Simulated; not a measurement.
# TiO, rocksalt type: one geometry, two states, part 2 of 2

Aim: solve TiO, rocksalt type (a known structure type filled with other elements, at an estimated volume) from each of its saved states, at one geometry and mesh, and see which is lowest and how they differ.

DFT, PBE, plane waves, PAW. The steps go on from the part before.

## 4. State B: the run

File input.yaml:

```yaml
crystal:
  lattice:
    - [2.30316145, 2.30316145, 0.0]
    - [-2.30316145, 2.30316145, 0.0]
    - [0.0, 0.0, 4.60632291]
  atoms:
    - { symbol: Ti, position: [0.0, 0.0, 0.0] }
    - { symbol: Ti, position: [0.5, 0.5, 0.5] }
    - { symbol: O, position: [0.0, 0.0, 0.5] }
    - { symbol: O, position: [0.5, 0.5, 0.0] }
kpoints:
  mp_grid: { grid: [7, 7, 5], shift: [0, 0, 0] }
magnetization:
  spin_polarized: false
scf:
  occupations: { method: fermi_dirac, width: 0.0859 }
  lower_state_search: "off"
  max_iter: 200
hamiltonian:
  pseudopotentials: { kind: paw }
  xc: pbe
basis:
  ecutwfc: 420
  fft_grid_basis: typed
output:
  forces: true
  stress: true
  eigenvalues: true
  bader: true
  populations: true
  elf: true
  write_potential: true
  volumetric_format: npy
  dos:
    e_range: [-12, 8]
    de: 0.05
    projected: { site_lists: { O: [O], Ti: [Ti] } }
checkpoint:
  read: saved_state
```

What it wrote:

```text
Warning: checkpoint.read: basis.xc_grid differs: saved 1, current 2 (points along each axis for each point of the dense box; where the key is left out runs that use forces, runs that use the stress, dielectric runs by a finite field, finite-displacement phonons, runs of phonons.displacement_patterns under a GGA or a meta-GGA, phonons by method: dfpt, dielectric runs by the response, runs on support functions, runs on PAW files under a meta-GGA or a hybrid on one, runs at kind: all_electron or under a hybrid on a GGA, runs under a text's formulas of a gradient, and runs on PAW files that evaluate rPW86 or Becke's exchange or LYP's correlation can take a finer level, which can go by the root key accuracy; a number is taken as typed: the saved number, typed, holds this deck to the state's level, where the deck is accepted there); the SCF iterates at this deck's level from the saved density; a trajectory continued from that state goes on on another energy surface; basis.xc_grid: 1, typed and accepted, keeps it on the saved one
Warning: RAYON_NUM_THREADS=1 ignored (pool sized by the plan → 1); use --threads N
Engine: dft, aarch64-unknown-linux-gnu
Pseudopotentials: kind: paw
Pseudopotential: Ti, paw, valence charge 12, recommended cutoff 420 eV (normal), Ti.paw
Pseudopotential: O, paw, valence charge 6, recommended cutoff 420 eV (normal), O.paw
Functional definition: PBE
  parameter kappa = 0.804
  parameter beta = 0.06672455060314922
  exchange = pbe_x(kappa = kappa, mu = beta*pi^2/3)
  correlation = pbe_c(beta = beta)
Crystal: 4 atoms, lattice volume = 48.869 Å³
Basis set: ecut = 420 eV, 999 PW (Γ), exchange–correlation on 48×48×64 points (8 copies of the dense FFT grid, shifted against one another)
Bands: 22, of which v1, the nominal top of the filled ones, is band 18 counted from 1 (17 counted from 0)
Symmetry: 32 space group operations
Space group: Fm-3m (ITA 225), of the structure as read, at distance tolerance 3.7e-5 Å
k-points: 30 of 245
Non-local potential: Ti, projectors of the file, l = 0: 3, l = 1: 2, l = 2: 3, l = 3: 1
Non-local potential: O, projectors of the file, l = 0: 2, l = 1: 2, l = 2: 1
PAW form: soft (Blöchl's): semilocal exchange-correlation on the pseudo side does not see the compensation charge
PAW one-centre angular grid: Ti, 590 points (default); XC on 64 Gauss nodes
PAW one-centre angular grid: O, 110 points (default); XC on 64 Gauss nodes
Initial density: read from a saved state, or passed on in memory by an earlier SCF of this step, an earlier step, the calling program or the single point that the run made first
Initial wavefunctions: pseudopotential atomic-orbital guess
Functional: x = pbe(κ = 0.804, μ = 0.2195149727645171), c = pbe(β = 0.06672455060314922)
iter 1 solved again at ethr=2.91e-6 eV; its pass at ethr=3.10e-3 eV (dr2=1.05e-3 eV) is discarded
SCF iter   1: F=—  HF=-6137.341111 eV  |F-HF|=—  |Δ(HF+E_count)|=         —  Δρ=1.89e-3  dr2=1.08e-3  ethr=2.91e-6  ⟨swp⟩=1.8  Hψ=6332  notcnv=0
automatic band count: the SCF goes on with 26 bands, as 22 were too few: the levels above may hold too much charge
preconditioner: auto → Kerker (q_TF=auto, 2.593 Å⁻¹)  [metal: Δε(μ)=0.062 eV  Ē_g=9.190 eV  σ=0.086 eV  W_gap=0.18  n_scr=14 (ndim 8)  ℏωp=23.8 eV  f_vac=0.000  D(μ)=2.65/eV (n_scr^D=28)]
SCF iter   2: F=—  HF=-6137.341433 eV  |F-HF|=—  |Δ(HF+E_count)|=   3.22e-4  Δρ=9.72e-4  dr2=3.15e-4  ethr=2.91e-6  ⟨swp⟩=1.9  Hψ=838  notcnv=0
SCF iter   3: F=—  HF=-6137.341559 eV  |F-HF|=—  |Δ(HF+E_count)|=   1.26e-4  Δρ=1.67e-4  dr2=1.40e-5  ethr=8.75e-7  ⟨swp⟩=2.0  Hψ=892  notcnv=0
SCF iter   4: F=—  HF=-6137.341910 eV  |F-HF|=—  |Δ(HF+E_count)|=   3.52e-4  Δρ=5.09e-5  dr2=7.18e-7  ethr=3.90e-8  ⟨swp⟩=2.0  Hψ=1276  notcnv=0
iter 5 did not close the SCF: its close was put off for the readings that it lacked (scf_convergence_deferred on its scf_iter line)
SCF iter   5: F=-6137.341911 eV  HF=-6137.341911 eV  |F-HF|=1.62e-8  |Δ(HF+E_count)|=   3.87e-7  Δρ=1.20e-5  dr2=4.26e-8  ethr=1.99e-9  ⟨swp⟩=2.8  Hψ=1342  notcnv=0
SCF iter   6: F=-6137.341911 eV  HF=-6137.341911 eV  |F-HF|=3.22e-10  |Δ(HF+E_count)|=   2.55e-8  Δρ=2.50e-6  dr2=1.56e-9  ethr=1.18e-10  ⟨swp⟩=4.5  Hψ=3730  notcnv=0
SCF 1 converged in 6 iterations: F = -6137.341911 eV  dr2 = 1.56e-9
SCF converged after 6 iterations
Free energy (F): -6137.341911 eV
Harris-Foulkes:  -6137.341911 eV  (|F-HF|=3.22e-10)
Internal energy: -6137.271043 eV  (E = F + TS)
E sigma→0 (E₀):  -6137.306477 eV
Entropy (-TS):   -0.070868 eV (-17.717 meV/atom)
Fermi energy:    13.476170 eV
--- Per-component energies (eV) ---
  E_band       = -320.875182
  E_kinetic    = 885.055160
  E_local      = -2152.784655  (includes V_loc(G=0)·N_el)
  E_nonlocal   = 115.033823
  E_hartree    = 836.306151
  E_xc         = -339.599172
  E_vxc        = -428.407057  (∫ρ·V_xc dr)
  E_paw        = -2410.880787  (= ΣΔE_a)
  E_vpaw       = -412.390550  (= ΣTr[D̂ρ^β])
  E_aug_tail   = 0.005070  (compensation charges beyond the density's cutoff)
  E_ewald      = -3070.406633
  E_smearing   = -0.070868  (= −TS)
  E_closure    = 0.000000  (closes the sum)
  Σ components = -6137.341911   (vs F -6137.341911, Δ=0.00e0)
--- Forces (eV/Å), atoms counted from 1 ---
  atom   1  Ti    -0.00000000     0.00000000     0.00000000
  atom   2  Ti     0.00000000     0.00000000     0.00000000
  atom   3  O     -0.00000000    -0.00000000     0.00000000
  atom   4  O      0.00000000    -0.00000000     0.00000000
  max |Σ_I F_I| component: 6.90e-30 eV/Å
--- Stress (GPa, compression-positive) ---
      -29.564433      -0.000000       0.000000
       -0.000000     -29.564433       0.000000
        0.000000       0.000000     -29.250750
  P = ⅓ Tr σ = -29.4599 GPa (-294.599 kbar)
--- Band table (eV; the first three rows and the last of 30) ---
  k-point 0: bands = ["-44.6886", "-44.6458", "-21.0556", "-20.9219", "-20.9219", "-20.8342", "-20.8342", "-20.8315", "-7.3002", "-6.7547", "6.4479", "7.9998", "7.9998", "8.6810", "8.6810", "8.6814", "10.9636", "12.7759", "12.7774", "12.7774", "12.9822", "13.7528", "13.7548", "14.4689", "14.5023", "14.8780"]
  k-point 1: bands = ["-44.6845", "-44.6498", "-21.0386", "-20.9135", "-20.9135", "-20.8576", "-20.8425", "-20.8425", "-7.2057", "-6.7601", "6.3303", "7.9209", "8.0163", "8.0163", "8.5434", "8.5434", "11.1093", "12.5674", "13.0957", "13.0957", "13.3963", "13.8202", "14.4261", "14.4865", "14.5345", "14.7868"]
  k-point 2: bands = ["-44.6737", "-44.6605", "-20.9899", "-20.9208", "-20.8915", "-20.8915", "-20.8644", "-20.8644", "-6.9963", "-6.8233", "6.3036", "6.8339", "8.0957", "8.0957", "8.2844", "8.2844", "11.5127", "12.0649", "13.7943", "13.7943", "13.8496", "14.0005", "14.2317", "14.2901", "14.4378", "14.4378"]
  k-point 29: bands = ["-44.6470", "-44.6464", "-21.0195", "-21.0053", "-20.9889", "-20.9639", "-20.9157", "-20.9110", "-6.6279", "-6.6197", "6.5124", "6.7342", "6.7622", "7.1605", "7.2275", "7.3458", "12.7347", "12.8090", "13.8632", "13.8795", "14.5953", "14.6400", "14.7847", "14.8082", "15.5835", "15.5956"]
--- Löwdin populations: 4 sites ---
  site symbol       q [e]
     0     Ti     11.1385
     1     Ti     11.1385
     2      O      6.7791
     3      O      6.7791
  spilling = 0.004576 (of n_electrons = 36.000000)
--- Bader charges: 4 sites ---
  site symbol  charge [e]  shift [e]
     0     Ti      1.5248     0.0007
     1     Ti      1.5248     0.0007
     2      O     -1.5248     0.0007
     3      O     -1.5248     0.0007
  estimated error of the sums over rays = 2.9e-4 e
```

Run time: 20 s. Hardware: 1 thread of an Arm CPU, shared host; peak memory 0.33 GiB.

## 5. State B: levels and charges

Counts of states in windows (eV from the Fermi level; tetrahedra), total and projected:

```
from    to  total   O p  Ti d
-8.0  -7.0   3.04  2.21  0.38
-7.0  -6.0   5.11  4.10  0.81
-6.0  -5.0   3.81  3.27  0.47
-5.0  -4.0   0.04  0.04  0.00
-4.0  -3.0   0.00  0.00  0.00
-3.0  -2.0   0.08  0.00  0.07
-2.0  -1.0   1.04  0.07  0.96
-1.0   0.0   2.84  0.22  2.56
```

The bands computed are complete only to about 1.0 eV above the Fermi level.

Gathered by element (positive charge: electrons given up): Löwdin charges also hold the electrons that the projection spills.

```
element  atoms  Bader charge (e)  Bader volume (Å³)  Löwdin charge (e)
     Ti      2             +1.52               11.1              +0.86
      O      2             -1.52               13.3              -0.78
```

Löwdin charges rest on a small set of atomic orbitals that misses 0.5 % of the electrons, so they need not add up to the cell's charge and can differ from Bader's even in sign.

## 6. Comparison

This closing draws on all 2 parts.

```
state  free energy (meV/atom)  largest site moment (μB)  size of the net moment (μB/cell)  gap (eV)  pressure (GPa)  largest force (eV/Å)  SCF cycles
    A                     0.0                      0.64                              0.00     metal           -27.6                  0.00          18
    B                     7.4                         –                                 –     metal           -29.5                  0.00           6
```

What this shows: State A wins by 7.4 meV per atom over B. At the same volume their pressures differ by 1.8 GPa, the state with the larger moments having the higher pressure, so it wants the larger volume. Not all runs allow spin: where it is off, the gap in energy is mostly the cost of forbidding moments, not two ends of one search.
